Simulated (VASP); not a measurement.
# Settings for Fe₃Ge₂: phonons at the zone centre

Fe₃Ge₂, P-6m2 (no. 187), 5 atoms in the cell. LDA, zone-centre phonons; PAW potentials Ge_d, Fe (LDA set). VASP 6.6.1.

Wanted: optical modes within 5 cm⁻¹.

Geometry: relaxed with this functional.

POSCAR:
```
Fe3Ge2
1.0
    3.8917396912      0.0000000000      0.0000000000
   -1.9458698457      3.3703454376      0.0000000000
    0.0000000000      0.0000000000      4.7629340033
Ge Fe
2 3
Direct
    0.3333333333      0.6666666667      0.0000000000
    0.6666666667      0.3333333333      0.5000000000
    0.6666666667      0.3333333333      0.0000000000
    0.0000000000      0.0000000000      0.2537575606
    0.0000000000      0.0000000000      0.7462424394
```

The series start from Plane-wave cutoff (eV): 400; k mesh: 10x10x6; Smearing width (eV): 0.2; SCF threshold (eV): 1e-7; Precision mode: Accurate; Method: finite differences with symmetry (IBRION 6, NFREE 2, POTIM 0.015); Projectors in real space: False; Electronic algorithm: Normal. Each series keeps the choices made before it, and each single choice may use up half of a tolerance.

## Plane-wave cutoff (eV)

| Plane-wave cutoff (eV) | Optical modes, largest deviation (cm⁻¹) |
|---|---|
| 250 | 6.5 |
| 310 | 1.8 |
| 360 | 3.9 |
| 400 | 3.6 |
| 460 | 1.6 |
| 560 (reference) | 0.0 |

Chosen: 460, the loosest value from which every tighter one stays within half of the tolerance.

## k mesh

| k mesh | Optical modes, largest deviation (cm⁻¹) |
|---|---|
| 4x4x2 | 10.2 |
| 4x4x4 | 17.6 |
| 6x6x4 | 4.5 |
| 8x8x6 | 2.3 |
| 10x10x6 | 3.0 |
| 12x12x8 | 2.5 |
| 14x14x10 (reference) | 0.0 |

Chosen: 12x12x8.

A joint check of all choices isn't shown.

## The input

INCAR:
```
PREC = Accurate
ENCUT = 460
EDIFF = 1E-7
ISMEAR = 1
SIGMA = 0.2
LREAL = False
LASPH = True
ALGO = Normal
NELM = 120
LWAVE = False
LCHARG = False
GGA = CA
ISPIN = 2
MAGMOM = 0 0 3 3 3
LORBIT = 11
LMAXMIX = 4
IBRION = 6
NFREE = 2
POTIM = 0.015
NSW = 1
ISIF = 2
KPAR = 4
```

KPOINTS:
```
Automatic mesh
0
Gamma
  12 12 8
  0 0 0
```

Commands:
```
cat potpaw_LDA.64/Ge_d/POTCAR potpaw_LDA.64/Fe/POTCAR > POTCAR
mpirun -np 4 vasp_std > vasp.out
```

Limits: the smearing width of 0.2 eV wasn't varied; the cell was relaxed beforehand at a higher cutoff and on a dense mesh; whether these settings would do for relaxing it wasn't tried.

The chosen input took VASP 6.6.1 1421 s on 4 cores (Intel Xeon 6975P-C (Granite Rapids)), a shared host.

## An input that fails: cutoff far too low

It runs to its end, but against the unchanged starting input it is off by 344.9 cm⁻¹ in the optical modes.

Changes against the starting input:
```
- ENCUT = 400
+ ENCUT = 170
```
